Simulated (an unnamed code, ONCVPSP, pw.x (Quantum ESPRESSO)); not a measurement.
**From atom to crystal: ONCV potential for zirconium**

ONCVPSP 4.0.1.1 (patched build) input, shortened (lines: element, Z, core and valence counts, functional; n l f; lmax; l rc ep ncon nbas qcut; lloc lpopt rc5 dvloc0; l nproj debl; icmod fcfact rcfact), PBE, scalar-relativistic:

```
  Zr 40.00    8    3        4      upf
    1    0    2.00
    2    0    2.00
    2    1    6.00
    3    0    2.00
    3    1    6.00
    3    2   10.00
    4    0    2.00
    4    1    6.00
    4    2    2.00
    5    0    1.75
    5    1    0.25
    2
    0    2.45    0.00    3    7    3.40
    1    3.40    0.00    4    7    2.50
    2    2.45    0.00    4    9    6.60
    4    5    2.30    1.00
    0    2    2.40
    1    2    1.90
    2    1    2.80
    1    0.70    0.00
```

Atomic tests: cutoffs needed: 13 Ha and 16 Ha (the cutoffs (Ha) at which the residual kinetic energy of the hardest occupied pseudo-wave falls to 1 and 0.1 mHa per electron); ghost test: no bound ghost flagged; GHOST(+) flagged for s at 18.3 eV, p at 67.2 eV; configuration tests: 1 of 4 tests not solved or not reliable.

Crystal test: bcc Zr in pw.x 7.5, no spin, 13³ k-points, Fermi–Dirac smearing 0.01 Ry, cutoffs 50/200 Ry. The reference is all-electron LAPW (unnamed code) with the same functional, mesh and smearing; V0 and B0 come from Birch–Murnaghan fits to the pressures at five volumes. Errors are pseudo minus all-electron; Δ is the rms difference of the E(V) curves that follow from these fits, minima aligned, over ±6 % about the mean V0. Mesh and smearing are coarse, so the numbers serve the comparison and aren't converged zero-temperature values; the lattice is a test structure that the element need not adopt.

All-electron: a0 = 3.582 Å (V0 = 22.98 Å³/atom), B0 = 86.4 GPa.

**Question.** How far does the potential miss the all-electron equation of state?

**Answer.** mean pressure error (GPa): -0.67; a0 (Å): 3.573; a0 error (%): -0.26; B0 error (%): +1.4; Δ (meV/atom): 3.3. The largest radius (3.40 bohr) exceeds half the bond length (2.93 bohr), so the spheres overlap, which is one possible source of error among others. The generator flags a localised state at positive energy (s at 18 eV). Atomic configuration tests: 1 of 4 tests not solved or not reliable.

```csv
V (Å³/atom),P all-electron (GPa),P pseudo (GPa)
21.920,4.41,3.70
22.497,1.91,1.22
23.074,-0.34,-1.01
23.651,-2.37,-3.01
24.228,-4.19,-4.81
```

**Question.** At the middle volume, how do free energy and pressure move when the wave cutoff is lowered (ecutrho kept at four times it)?

**Answer.**

| cutoff (Ry) | shift of F (meV/atom) | shift of P (GPa) |
| --- | --- | --- |
| 22 | +210.2 | -6.48 |
| 30 | +13.2 | -0.67 |
| 40 | +0.8 | -0.00 |

The run at the middle volume (84 k-points, 7 iterations) took about 5.7 s on one core of a shared host (AMD EPYC 9R45 96-Core Processor, 96 threads, 376 GiB, load 74).
